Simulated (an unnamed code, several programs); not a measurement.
TlF built on the rocksalt prototype, relaxed with PBE in the unnamed code (plane waves, PAW): space group Fm-3m (No. 225), cubic; conventional cell a = 5.687 Å, 23.00 Å³ an atom. Around Tl lie 6 F at 2.84 Å; around F lie 6 Tl at 2.84 Å. The cell was then scaled with its shape and fractional coordinates held. These are computed values for a spin-unpolarised cell that may be hypothetical; none is a measurement.

| V (Å³/atom) | E (meV/atom) |
| --- | --- |
| 21.615 | 9.03 |
| 22.305 | 2.26 |
| 22.995 | 0.00 |
| 24.375 | 6.87 |

Q: Pass a cubic E = c₀ + c₁u + c₂u² + c₃u³, with u = V − 22.823 Å³, through these points.

A: c₀ = 0.17, c₁ = -1.726, c₂ = 4.315, c₃ = -0.2714 (meV and Å³).

Q: Where is the minimum, and what bulk modulus follows?

A: dE/du = 0 at u = +0.204, so V₀ = 23.03 Å³. B = V₀ d²E/dV² = 23.03 × (2c₂ + 6c₃u) = 23.03 × 8.297 = 191 meV/Å³, and 1 meV/Å³ is 0.16022 GPa: 31 GPa. A third-order Birch-Murnaghan fit to all five points gives 23.02 Å³ and 30 GPa.

Q: Predict the energy and the pressure at the withheld volume, 23.685 Å³.

A: With u = +0.862: E ≈ 1.71 meV and P = −dE/dV ≈ -0.82 GPa. The run gives 1.82 meV and, from its stress, -0.82 GPa.

Timing: 5 of the runs behind this (PBE single point; inputs of 2 atoms) needed 0.47 to 0.51 s of wall time each (median 0.49 s), on 2 threads of Arm Neoverse V1. Launch command: `dft run input.yaml --threads 2 --pin off --max-ram 2764MiB --backend cpu --events-out ev --progress --plain --runs-dir out`. The hosts were shared, so the times are rough. The unnamed code was a development build.
